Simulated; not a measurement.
Theory: DFT PBE, scalar-relativistic, plane waves, PAW. Settings: cutoff 420 eV, Γ-centred meshes spaced at most about 0.3 Å⁻¹, and about 0.25 Å⁻¹ or finer for metals (2π included), Gaussian smearing. No spin polarisation.

These are static total energies at zero pressure.

Compare these two cells of La₃AsPt₂, each relaxed at this level.

A.

```yaml
crystal:
  lattice:
    - [-2.87586, 2.87586, 5.65731]
    - [2.87586, -2.87586, 5.65731]
    - [2.87586, 2.87586, -5.65731]
  atoms:
    - { symbol: La, position: [0.75000, 0.25000, 0.50000] }
    - { symbol: La, position: [0.25000, 0.75000, 0.50000] }
    - { symbol: La, position: [0.00000, 0.00000, 0.00000] }
    - { symbol: As, position: [0.50000, 0.50000, 0.00000] }
    - { symbol: Pt, position: [0.73320, 0.73320, 0.00000] }
    - { symbol: Pt, position: [0.26680, 0.26680, 0.00000] }
```

B.

```yaml
crystal:
  lattice:
    - [7.55034, 0.00000, 0.00000]
    - [-3.77517, 6.53878, 0.00000]
    - [0.00000, 0.00000, 3.92023]
  atoms:
    - { symbol: La, position: [0.50000, 0.00000, 0.50000] }
    - { symbol: La, position: [0.50000, 0.50000, 0.50000] }
    - { symbol: La, position: [0.00000, 0.50000, 0.50000] }
    - { symbol: As, position: [0.00000, 0.00000, 0.00000] }
    - { symbol: Pt, position: [0.33333, 0.66667, 0.00000] }
    - { symbol: Pt, position: [0.66667, 0.33333, 0.00000] }
```

Question: Which form is favoured at zero pressure, and by what margin per atom?

Answer: A is lower, by 137 meV/atom. A has space group I4/mmm (No. 139), 31.2 Å³/atom and no gap on its mesh; B has space group P6/mmm (No. 191), 32.3 Å³/atom and no gap. The shortest distance is 2.64 Å (As–Pt) in A and 2.93 Å (La–Pt) in B. The denser one is the lower, and pressure would at first widen the difference. In A, La on a site of symmetry -4m2 has 4 Pt at 2.88 Å, 4 As at 4.03 Å and 8 La at 4.03–4.07 Å; As is surrounded by 2 Pt at 2.64 Å and 12 La at 4.03–4.07 Å; Pt has 1 As at 2.64 Å and 5 La at 2.88–3.02 Å; 1 more site not described. In B, La is surrounded by 4 Pt at 2.93 Å, 6 La at 3.78–3.92 Å and 4 As at 4.25 Å; As is surrounded by 2 As at 3.92 Å, 12 La at 4.25 Å and 6 Pt at 4.36 Å; around Pt lie 6 La at 2.93 Å, 2 Pt at 3.92 Å, 3 As at 4.36 Å and 3 Pt at 4.36 Å. Both come from invented guesses.

Spin–orbit coupling, which can matter for Pt, is left out. Cells relaxed within their symmetry can be saddle points.
